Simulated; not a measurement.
Wurtzite BP, relaxed with r2SCAN: it is hexagonal, P6_3mc (No. 186); a = 3.191 Å, c = 5.295 Å in the conventional setting, 11.67 Å³ an atom. B is surrounded by 4 P at 1.96–1.98 Å; P is surrounded by 4 B at 1.96–1.98 Å. One-shot G0W0@PBE in a PAW code on a 6×6×4 mesh (contour deformation, no spin-orbit coupling), from a PBE gap of 1.036 eV over the mesh points (the G0W0 gap is indirect on the mesh); the number N of bands summed and the screening cutoff rise together. Spin-unpolarised throughout. Whether this structure exists isn't addressed.

```
  N  cutoff (eV)  1000/N  G0W0 gap (eV)
 83           80  12.048          1.431
183          140   5.464          1.618
```

**Question.** Lay a straight line in 1000/N through these rows.

**Answer.** The slope is -0.0284 eV per unit of 1000/N and the intercept 1.773 eV.

**Question.** Predict the gap at N = 330 (210 eV).

**Answer.** 1.773 + (-0.0284) × 3.030 = 1.687 eV; the run gives 1.695 eV, +0.008 eV from the line.

**Question.** With that run's result added, what limit do the last two rows suggest?

**Answer.** Their slope is (1.695 − 1.618)/(3.030 − 5.464) = -0.0316, which meets 1/N = 0 at 1.79 eV, against 1.773 eV from the first line. The slope steepens, so 1/N isn't yet asymptotic and the true limit probably lies higher still; the k mesh isn't extrapolated.

Timing: 3 timed runs behind this (inputs of 4 atoms) needed 17 s to 4.3 min of wall time each, on 2 threads of Intel Xeon Platinum 8488C (Sapphire Rapids). Launch command: `dft run input.yaml --threads 2 --pin off --max-ram 3686MiB --backend cpu --events-out ev --progress --plain --runs-dir out`. The hosts were shared with other jobs. The program was a development build.
